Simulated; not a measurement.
Level of theory: DFT PBE, scalar-relativistic, plane waves, PAW. All cells share a 420 eV cutoff and Γ-centred k meshes spaced at most about 0.3 Å⁻¹ (about 0.25 or finer for metals, 2π included). No spin polarisation.

These are static total energies at zero pressure.

Question: Order these relaxed structures of HfNb2O2 by energy, lowest first, with the energy over the lowest of them.
A.

```
Hf Nb O
1.0
    -1.68404    1.68404    6.73434
     1.68404   -1.68404    6.73434
     1.68404    1.68404   -6.73434
Hf Nb O
1 2 2
Cartesian
  0.0000 0.0000 0.0000
  0.0000 0.0000 8.8307
  0.0000 0.0000 4.6380
  0.0000 1.6840 3.3672
  1.6840 0.0000 3.3672
```

B.

```
Hf Nb O
1.0
     1.43862  -10.33786    0.00000
     1.43862   10.33786    0.00000
     0.00000    0.00000    2.87200
Hf Nb O
1 2 2
Cartesian
  0.0000 0.0000 0.0000
  1.4386 7.6478 0.0000
  1.4386 -7.6478 0.0000
  1.4386 3.3906 1.4360
  1.4386 -3.3906 1.4360
```

Answer: A (0 meV/atom), B (15 meV/atom). Forms: A I4/mmm; B Cmmm. Counting O atoms around Hf and Nb (those within 1.25 times the shortest such distance or 1.15 times the sum of covalent radii; the shortest distance is added where it is long for a bond): A has Hf 8 from 3.8 Å, Nb 4; B has Hf 8 from 4.0 Å, Nb 4. Both come from invented guesses. The lowest form computed isn't among them: it has space group P-3m1 (No. 164), 13.4 Å³/atom and lies 0.34 eV/atom below the best shown.

For metals, differences of a few meV/atom aren't resolved. No dispersion correction is applied, so the spacing and binding between layers, chains or molecules are poorly described (Cmmm), and this can change margins and order among such cells. These runs have no spin–orbit coupling, which can matter for Hf. A magnetic state wasn't ruled out in cells without spin, among them I4/mmm, Cmmm. Cells relaxed within their symmetry can be saddle points. Some types were kept out of the candidates beforehand, so the set may lack a known form.
